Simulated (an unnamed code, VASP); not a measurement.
ZrS2 in VASP and in the unnamed code

Contents of INCAR:

```
  ALGO = Fast
  DIPOL = 0.5 0.5 0.594
  EDIFF = 1E-6
  ENCUT = 520
  GGA = PE
  IDIPOL = 3
  ISIF = 2
  ISMEAR = 0
  IVDW = 12
  LASPH = T
  LCHARG = F
  LDIPOL = T
  LREAL = F
  LWAVE = F
  NBANDS = 46
  NELM = 100
  PREC = Accurate
  SIGMA = 0.04
```

KPOINTS

```
k-points
0
Gamma
  6 6 1
```

File POSCAR:

```
ZrS2
1.0
    0.0000000287      6.3192971877      0.0000000000
   -5.4726719130     -3.1596485690      0.0000000000
    0.0000000000      0.0000000000     31.9135491915
S Zr
6 3
Direct
    0.9047618333      0.5238094667      0.5458698504
    0.5714285000      0.8571428000      0.5460373750
    0.2380951667      0.1904761333      0.5489176335
    0.5713104423      0.1902356982      0.6402998607
    0.2383356018      0.5239318441      0.6402998607
    0.9046394559      0.8572608577      0.6402998607
    0.5712801497      0.5231201627      0.5954194897
    0.2375542130      0.8572911503      0.5954194897
    0.9054511373      0.1910170870      0.5954194897
```

Input for the unnamed code:

```yaml
crystal:
  lattice:
    - [2.87e-08, 6.3192971877, 0.0]
    - [-5.472671913, -3.159648569, 0.0]
    - [0.0, 0.0, 31.9135491915]
  atoms:
    - { symbol: S, position: [0.9047618333, 0.5238094667, 0.5458698504] }
    - { symbol: S, position: [0.5714285, 0.8571428, 0.546037375] }
    - { symbol: S, position: [0.2380951667, 0.1904761333, 0.5489176335] }
    - { symbol: Zr, position: [0.5712801497, 0.5231201627, 0.5954194897] }
    - { symbol: Zr, position: [0.237554213, 0.8572911503, 0.5954194897] }
    - { symbol: Zr, position: [0.9054511373, 0.191017087, 0.5954194897] }
    - { symbol: S, position: [0.5713104423, 0.1902356982, 0.6402998607] }
    - { symbol: S, position: [0.2383356018, 0.5239318441, 0.6402998607] }
    - { symbol: S, position: [0.9046394559, 0.8572608577, 0.6402998607] }
basis:
  ecutwfc: 420
kpoints:
  mp_grid: { grid: [6, 6, 1] }
hamiltonian:
  xc: pbe
  dispersion: d3bj
  pseudopotentials: { kind: paw, paw: { folder: soft_1 } }
scf:
  occupations: { method: gaussian, width: 0.04 }
  n_extra_bands: 9
  max_iter: 160
output:
  forces: true
  eigenvalues: true
  write_density: true
  write_potential: true
  elf: true
  volumetric_format: npy
efield:
  axis: 3
  dipole_correction: true
```

Alike in both runs: task single point; functional PBE; dispersion D3(BJ); k mesh 6 × 6 × 1; occupations gaussian, width 0.04 eV; no spin polarisation.

```csv
,VASP,unnamed code
version,VASP 6.6.1,unnamed code
potentials or method,"VASP PAW PBE potentials, release 64 (S, Zr_sv)","scalar-relativistic, plane waves, PAW"
plane-wave cutoff (eV),520,420
valence electrons in the cell,72,72
```

```tsv
	VASP	unnamed code	unnamed code less VASP
gap on the k mesh at the Fermi level (eV)	0.98	0.98	+0.002
least direct gap on the mesh (eV)	1.58	1.58	-0.003
rms of the force components (eV/Å)	0.420	0.420	-0.0003
```

As with any semilocal functional, this PBE gap is likely too small.

How long it took:

|  | VASP | unnamed code |
| --- | --- | --- |
| wall time | not given | 12 s |
| run on | 1 core | 4 threads |
| processor | Intel Xeon Platinum 8259CL (Skylake/Cascade Lake) | Intel Xeon Platinum 8488C (Sapphire Rapids) |
| launch command | `mpirun -np 1 vasp_std > vasp.out` | `dft run input.yaml --threads 4 --pin off --max-ram 12288MiB --backend cpu --events-out ev --progress --plain --runs-dir out` |

Each run was timed once on a host shared with other jobs, which can slow it. A run may also have computed things that aren't shown. The unnamed code was a development build.
